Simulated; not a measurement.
# Settings compared: ThN

Launch command:

```bash
dft run input.yaml --threads 1 --pin off --max-ram 2560MiB --backend cpu --events-out ev --progress --plain --runs-dir out
```

input.yaml:

```yaml
crystal:
  lattice:
    - [0.0, 2.572896, 2.572896]
    - [2.572896, 0.0, 2.572896]
    - [2.572896, 2.572896, 0.0]
  atoms:
    - { symbol: Th, position: [0.0, 0.0, 0.0] }
    - { symbol: "N", position: [0.5, 0.5, 0.5] }
  symmetry: { tolerance: 0.0003 }
kpoints:
  mp_grid: { grid: [6, 6, 6], shift: [0, 0, 0] }
magnetization:
  spin_polarized: false
scf:
  occupations: { method: fermi_dirac }
hamiltonian:
  pseudopotentials: { kind: paw }
  xc: r2scan
basis:
  ecutwfc: 500
output:
  forces: true
  stress: true
  eigenvalues: true
```

Origin of the cell: a known structure type with other elements, at an estimated volume, so it need not be a known compound.

The smearing width isn't typed, so it takes its default of 0.1 eV.

Output of this run (shortened):

```
SCF iter   1: F=—  HF=-13632.789248 eV  Δρ=1.21e-2  dr2=7.79e-2  dr2_τ=9.11e-2
SCF iter   2: F=—  HF=-13632.880523 eV  Δρ=5.98e-3  dr2=1.30e-2  dr2_τ=1.17e-3
SCF iter   3: F=—  HF=-13632.878973 eV  Δρ=1.89e-3  dr2=6.62e-4  dr2_τ=5.82e-5
SCF iter   4: F=—  HF=-13632.879045 eV  Δρ=6.77e-4  dr2=2.09e-4  dr2_τ=1.47e-5
SCF iter   5: F=—  HF=-13632.879028 eV  Δρ=3.57e-4  dr2=5.60e-5  dr2_τ=1.06e-6
SCF iter   6: F=—  HF=-13632.879032 eV  Δρ=1.70e-5  dr2=3.56e-8  dr2_τ=3.19e-8
SCF iter   7: F=-13632.879032 eV  HF=-13632.879032 eV  Δρ=1.37e-5  dr2=8.46e-8  dr2_τ=4.43e-9
SCF 1 converged in 7 iterations: F = -13632.879032 eV  dr2 = 8.46e-8
SCF converged after 7 iterations
Free energy (F): -13632.879032 eV
Harris-Foulkes:  -13632.879032 eV  (|F-HF|=4.94e-8)
Internal energy: -13632.864790 eV  (E = F + TS)
E sigma→0 (E₀):  -13632.871911 eV
Entropy (-TS):   -0.014243 eV (-7.121 meV/atom)
Fermi energy:    17.176277 eV
--- Per-component energies (eV) ---
  E_band       = 51.555311
  E_kinetic    = 358.790521
  E_local      = -397.101782  (includes V_loc(G=0)·N_el)
  E_nonlocal   = 201.638040
  E_hartree    = 108.646347
  E_xc         = -434.444910
  E_vxc        = -282.468643  (∫ρ·V_xc dr)
  E_paw        = -12203.412074  (= ΣΔE_a)
  E_vpaw       = -61.326611  (= ΣTr[D̂ρ^β])
  E_aug_tail   = 0.000019  (compensation charges beyond the density's cutoff)
  E_vtau       = 14.727049  (kinetic-family band-sum trace: ∫τ·v_τ [+ j·A + Jᵃ·Aᵃ] dr)
  E_ewald      = -1267.099186
  E_core_change = 0.118235  (= ΣΔE_core)
  E_smearing   = -0.014243  (= −TS)
  Σ components = -13632.879032   (vs F -13632.879032, Δ=0.00e0)
--- Forces (eV/Å), atoms counted from 1 ---
  atom   1  Th    -0.000000    -0.000000    -0.000000
  atom   2  N      0.000000    -0.000000     0.000000
  max |Σ_I F_I| component: 0.0 eV/Å
--- Stress (GPa, compression-positive) ---
        2.284343      -0.000000       0.000000
        0.000000       2.284343      -0.000000
       -0.000000      -0.000000       2.284343
  P = ⅓ Tr σ = 2.2843 GPa (22.843 kbar)
```

The same input was run again with these changes:

1. `basis.ecutwfc` 500 → "550 eV"
2. `magnetization` { spin_polarized: false } → { spin_polarized: true } (starts: small); `scf.n_extra_bands` default → 2; `kpoints.mp_grid.grid` [6, 6, 6] → [4, 4, 4]; typed moments: Th1 0.2, N2 0.2
3. `scf.n_extra_bands` default → 2; `hamiltonian.hubbard` default → { sites: [{ species: Th, l: f, u_eff: 1.0 }], double_counting: fll }
4. `hamiltonian.xc` r2scan → lda; `accuracy` default → high; `scf.algorithm` default → density_mixing

| run | end | SCF iterations | P (GPa) | max force component (eV/Å) | moment (μB) | ΔE(σ→0) (meV/atom) |
| --- | --- | --- | --- | --- | --- | --- |
| base | converged | 7 | 2.28 | 0.000 | – | 0 |
| 1 | converged | 7 | 2.28 | 0.000 | – | -0.76 |
| 2 | converged | 16 | 3.31 | 0.000 | 0.00 | 49.00 |
| 3 | converged | 7 | 3.45 | 0.000 | – | – |
| 4 | converged | 7 | -5.55 | 0.000 | – | – |

Energies are compared only where functional, datasets, charge and starting cell are the same.


Caveats of the base run: no moments, though an odd count or open d shells may carry them; no spin-orbit coupling, though heavy elements are present; the k mesh is coarse if the cell is a metal.


The base run ran for 1.2 s on 1 thread of Intel(R) Xeon(R) 6975P-C (Granite Rapids), with other jobs on the host, peak memory 0.48 GiB, from the program's own first density.
